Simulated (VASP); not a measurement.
Wanted: the native input for a VASP 6.6.1 run.

| Item | Value |
| --- | --- |
| Task | single point |
| Functional | LDA |
| Potentials or basis | VASP PAW LDA potentials, release 64 (Mg, Se) |
| Cutoff | 520 eV |
| k mesh | 6 × 4 × 6 |
| Occupations | gaussian, width 0.02 eV |
| Spin | no spin polarisation |
| Dipole correction | no |
| Further INCAR settings | ALGO = Fast; EDIFF = 1e-06; NBANDS = 16 |

The structure of MgSe lies in POSCAR:

```
MgSe
1.0
    4.1516110704      0.0000000000      0.0000000000
    0.0000000000      5.8712647485      0.0000000000
    0.0000000000      0.0000000000      4.1516110704
Mg Se
2 2
Direct
    0.0000000000      0.0000000000     -0.0000050500
    0.5000000000      0.5000000000      0.4999949500
    0.5000000000      0.2500000000     -0.0000050500
    0.0000000000      0.7500000000      0.4999949500
```

The cell was built by a generator and needn't be a form met in nature.

The input as run:

INCAR

```
SYSTEM = MgSe
PREC = Accurate ; ENCUT = 520
EDIFF = 1E-6 ; ISMEAR = 0
SIGMA = 0.02 ; LREAL = .False.
LASPH = .True. ; NELM = 100
ALGO = Fast ; ISIF = 2
LWAVE = .False. ; LCHARG = .True.
GGA = CA ; LELF = .True.
LVHAR = .True. ; NBANDS = 16
```

KPOINTS

```
Automatic mesh
0
Gamma
  6 4 6
  0 0 0
```

Potentials or basis: VASP PAW LDA potentials, release 64 (Mg, Se).

Run with:

```sh
$ cat potpaw_LDA.64/Mg/POTCAR potpaw_LDA.64/Se/POTCAR > POTCAR
$ mpirun -np 1 vasp_std > vasp.out
```

It gave:

```yaml
Pressure: -0.1 GPa
Band_gap_on_the_k_mesh: 2.57 eV
```

Run time: 64 s on 1 thread of Intel(R) Xeon(R) Platinum 8488C (Sapphire Rapids), with other jobs on the host, peak memory 0.19 GiB.
